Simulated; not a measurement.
The calculation used an electronic-structure code, DFT PBE, scalar-relativistic, plane waves, PAW. All cells share a 420 eV cutoff and Γ-centred k meshes spaced about 0.3 Å⁻¹ or finer (0.25 for metals, 2π included). No spin polarisation in the final relaxations.

All energies are static (0 K, no zero-point motion). All come from trial cells, and lower structures may exist.

**Question.** These unrelaxed guesses for Be3CdTe4 are each relaxed within their symmetry. Order them by the energy at which they end, lowest first.
A.

```cif
data_structure
_symmetry_space_group_name_H-M 'P-4m2'
_symmetry_Int_Tables_number 115
_cell_length_a 4.0300
_cell_length_b 4.0300
_cell_length_c 11.4000
_cell_angle_alpha 90.000
_cell_angle_beta 90.000
_cell_angle_gamma 90.000
_cell_volume 185.15
loop_
_atom_site_label
_atom_site_type_symbol
_atom_site_symmetry_multiplicity
_atom_site_Wyckoff_symbol
_atom_site_fract_x
_atom_site_fract_y
_atom_site_fract_z
_atom_site_occupancy
Be1 Be 1 d 0.00000 0.00000 0.50000 1
Be2 Be 2 f 0.50000 0.50000 0.73500 1
Cd1 Cd 1 a 0.00000 0.00000 0.00000 1
Te1 Te 2 g 0.00000 0.50000 0.61500 1
Te2 Te 2 g 0.50000 0.00000 0.85500 1
```

B.

```cif
data_structure
_symmetry_space_group_name_H-M 'Pmn2_1'
_symmetry_Int_Tables_number 31
_cell_length_a 8.0000
_cell_length_b 6.9500
_cell_length_c 6.6500
_cell_angle_alpha 90.000
_cell_angle_beta 90.000
_cell_angle_gamma 90.000
_cell_volume 369.74
loop_
_atom_site_label
_atom_site_type_symbol
_atom_site_symmetry_multiplicity
_atom_site_Wyckoff_symbol
_atom_site_fract_x
_atom_site_fract_y
_atom_site_fract_z
_atom_site_occupancy
Be1 Be 4 b 0.75000 0.67000 0.50000 1
Be2 Be 2 a 0.50000 0.83000 0.00000 1
Cd1 Cd 2 a 0.00000 0.83000 0.00000 1
Te1 Te 2 a 0.00000 0.83000 0.39000 1
Te2 Te 2 a 0.50000 0.83000 0.37000 1
Te3 Te 4 b 0.75000 0.67000 0.87000 1
```

C.

```cif
data_structure
_symmetry_space_group_name_H-M 'Pm'
_symmetry_Int_Tables_number 6
_cell_length_a 6.0688
_cell_length_b 3.7652
_cell_length_c 6.5187
_cell_angle_alpha 90.000
_cell_angle_beta 90.036
_cell_angle_gamma 90.000
_cell_volume 148.95
loop_
_atom_site_label
_atom_site_type_symbol
_atom_site_symmetry_multiplicity
_atom_site_Wyckoff_symbol
_atom_site_fract_x
_atom_site_fract_y
_atom_site_fract_z
_atom_site_occupancy
Be1 Be 1 b 0.50010 0.50000 0.16728 1
Be2 Be 1 b 0.00076 0.50000 0.83496 1
Be3 Be 1 a 0.00089 0.00000 0.33158 1
Cd1 Cd 1 a 0.49971 0.00000 0.66616 1
Te1 Te 1 a 0.11014 0.00000 0.66630 1
Te2 Te 1 b 0.12259 0.50000 0.16717 1
Te3 Te 1 b 0.62590 0.50000 0.84128 1
Te4 Te 1 a 0.62351 0.00000 0.32526 1
```

**Answer.** B (ends in Pmn2_1, 0 meV/atom), A (ends in P-4m2, 10 meV/atom), C (ends in Pm, 31 meV/atom).

Spin–orbit coupling, which can matter for Te, is left out. With atoms moved at random, Pmn2_1 and P-4m2 came back. Without a clear test, and held by symmetry: Pm. Some types were kept out of the candidates beforehand, so the set may lack a known form.

Timing: 6 of the runs behind this (PBE cell relaxation; inputs of 8 to 16 atoms) took 41 s to 10 min of wall time each (median 3.4 min), on one thread of Intel Xeon at 2.7 GHz. Launch command: `dft run input.yaml --threads 1 --pin off --max-ram 2560MiB --backend cpu --events-out ev --progress --plain --runs-dir out`. The hosts were shared with other jobs. The program was a development build.
